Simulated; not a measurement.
# Kick test of a cell of Nb₂O₅

The structure comes from a generated guess, relaxed at this level; another structure or a mixture of phases may lie lower.

Computed with DFT PBE, scalar-relativistic, plane waves, PAW. Cutoff 420 eV; k points 8×8×8 on the computed 7-atom cell (Γ-centred); Gaussian smearing, width 0.02 eV; no spin polarisation.

The cell below (7 atoms, space group I422 (No. 97)) is relaxed within its symmetry.

```
CELL_PARAMETERS angstrom
-2.60207 2.60207 4.84828
2.60207 -2.60207 4.84828
2.60207 2.60207 -4.84828
ATOMIC_POSITIONS crystal
Nb 0.30414 0.30414 0.00000
Nb 0.69586 0.69586 0.00000
O 0.96151 0.03849 0.50000
O 0.46151 0.96151 0.92302
O 0.03849 0.53849 0.07698
O 0.53849 0.46151 0.50000
O 0.50000 0.50000 0.00000
```

For the test it was strained at random (σ = 1.5 % a component), the atoms were moved at random (σ = 0.10 Å), and all was relaxed again on a coarse 4×4×4 mesh (in the run’s order of axes) with 0.10 eV smearing, with no symmetry imposed.

Question: Is the structure stable against such a distortion?

Answer: It doesn't return. The energy falls by 68 meV/atom on that mesh, the volume changes by -6.2 %, and the end has space group Cm (No. 8) at a loose tolerance. Relaxed again on a 6×6×6 mesh with 0.02 eV smearing, the new structure lies 67 meV/atom below the first (mesh in the axes of the run's cell; the cell below is made exact in the group named). Space group Cm (No. 8), monoclinic, a = 7.217 Å, b = 7.201 Å, c = 5.846 Å, β = 125.8°. Nb on its first site has 3 O at 1.83–1.91 Å and 2 O at 2.03 Å; Nb on its second site has 4 O at 1.85–1.97 Å and 1 O at 2.09 Å; around O on a site of symmetry m lie 2 Nb at 1.88–1.97 Å; O on a site of symmetry 1 has 1 Nb at 1.85 Å and 1 Nb at 2.03 Å; 2 more sites not described.

Space group Cm (No. 8). a = 7.217 Å, b = 7.201 Å, c = 5.846 Å, α = 90.00°, β = 125.79°, γ = 90.00°
| atom | site | symmetry | x | y | z |
| --- | --- | --- | --- | --- | --- |
| Nb | 2a | m | 0.2016 | 0.5000 | 0.4028 |
| Nb | 2a | m | 0.7928 | 0.5000 | 0.5973 |
| O | 2a | m | 0.5219 | 0.5000 | 0.6027 |
| O | 4b | 1 | 0.2067 | 0.7810 | 0.3924 |
| O | 2a | m | 0.0893 | 0.5000 | 0.6134 |
| O | 2a | m | 0.9905 | 0.5000 | 0.0007 |

Wall-clock times with 7 atoms in the input, where recorded: PBE single point, 5.1 s; PBE cell relaxation (3 runs), 2.5 to 3.7 min each. They ran on one thread of Arm Neoverse V1. Launch command: `dft run input.yaml --threads 1 --pin off --max-ram 2560MiB --backend cpu --events-out ev --progress --plain --runs-dir out`. This isn't a like-for-like benchmark. The hosts were shared with other jobs. The program was a development build.
